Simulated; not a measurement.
Level of theory: DFT PBE, scalar-relativistic, plane waves, PAW. All cells share a 420 eV cutoff and Γ-centred k meshes spaced at most about 0.3 Å⁻¹ (about 0.25 or finer for metals, 2π included). Collinear spin in cells that started with moments and kept them past the coarse steps, no spin elsewhere.

Each of these unrelaxed guesses is relaxed in cell and atoms within its symmetry. A guess keeps its type if space group and coordination stay and the shape of the cell changes little (axis ratios within about 15 %, angles within 6°); the volume may change.

1. FeRuC4N4 (collinear spin from parallel moments)

```
Fe Ru C N
1.0
     5.88435    0.00000    0.00000
     0.00000    5.88435    0.00000
     0.00000    0.00000    5.88435
Fe Ru C N
1 1 4 4
Cartesian
  2.9422 2.9422 2.9422
  0.0000 0.0000 0.0000
  1.0947 1.0947 1.0947
  1.0947 4.7897 4.7897
  4.7897 1.0947 4.7897
  4.7897 4.7897 1.0947
  1.7702 1.7702 1.7702
  1.7702 4.1142 4.1142
  4.1142 1.7702 4.1142
  4.1142 4.1142 1.7702
```

2. AlAuC4N4

```
Al C Au N
1.0
     4.61802   -5.04950    0.00000
     4.61802    5.04950    0.00000
    -1.85738    0.00000    4.22804
Al C Au N
1 4 1 4
Direct
  0.50000 0.50000 0.00000
  0.18982 0.18982 0.37964
  0.81018 0.81018 0.62036
  0.81018 0.18982 0.00000
  0.18982 0.81018 0.00000
  0.00000 0.00000 0.00000
  0.30567 0.30567 0.61135
  0.69433 0.69433 0.38865
  0.69433 0.30567 0.00000
  0.30567 0.69433 0.00000
```

3. AlGa3Sb4

```
Al Ga Sb
1.0
     4.07681    0.00000    0.00000
     0.00000    4.07681    0.00000
     0.00000    0.00000   11.53097
Al Ga Sb
1 3 4
Direct
  0.00000 0.00000 0.50000
  0.00000 0.00000 0.00000
  0.50000 0.50000 0.25000
  0.50000 0.50000 0.75000
  0.50000 0.00000 0.12500
  0.00000 0.50000 0.37500
  0.50000 0.00000 0.62500
  0.00000 0.50000 0.87500
```

Problem. Which keep their type?

Solution. Guesses 1 and 3 keep their type.

| guess | kept | start group | end group | V start (Å³/atom) | V end | b/a and c/a, end over start | nearest neighbours start | nearest neighbours end |
| --- | --- | --- | --- | --- | --- | --- | --- | --- |
| 1 | yes | P-43m | P-43m | 20.4 | 19.5 | 1.00, 1.00 | C 1, Fe 4, N 1, Ru 4 | C 1, Fe 4, N 1, Ru 4 |
| 2 | no | C2/m | C2/m | 19.7 | 20.8 | 0.97, 0.89 | Al 4, Au 4, C 1, N 1 | Al 6, Au 2, C 1, N 1 |
| 3 | yes | P-4m2 | P-4m2 | 24.0 | 30.0 | 1.00, 1.00 | Al 4, Ga 4, Sb 4 | Al 4, Ga 4, Sb 4 |

Neighbours count within 15 % of an atom's shortest distance; end groups are read at 0.02 Å (0.05 Å in metals).

No dispersion correction is applied, so the spacing and binding between layers, chains or molecules are poorly described (AlAuC4N4 C2/m). Spin–orbit coupling, which can matter for Au and Sb, is left out. Another magnetic order may lie lower. Cells relaxed within their symmetry can be saddle points.

Timing: 3 of the runs behind this (PBE cell relaxation; inputs of 8 to 10 atoms) took 31 s to 2.8 min of wall time each, on one thread of Arm Neoverse V2 or Intel Xeon 6975P-C (Granite Rapids). Launch command: `dft run input.yaml --threads 1 --pin off --max-ram 2560MiB --backend cpu --events-out ev --progress --plain --runs-dir out`. The hosts were shared, so the times are rough. The program was a development build.
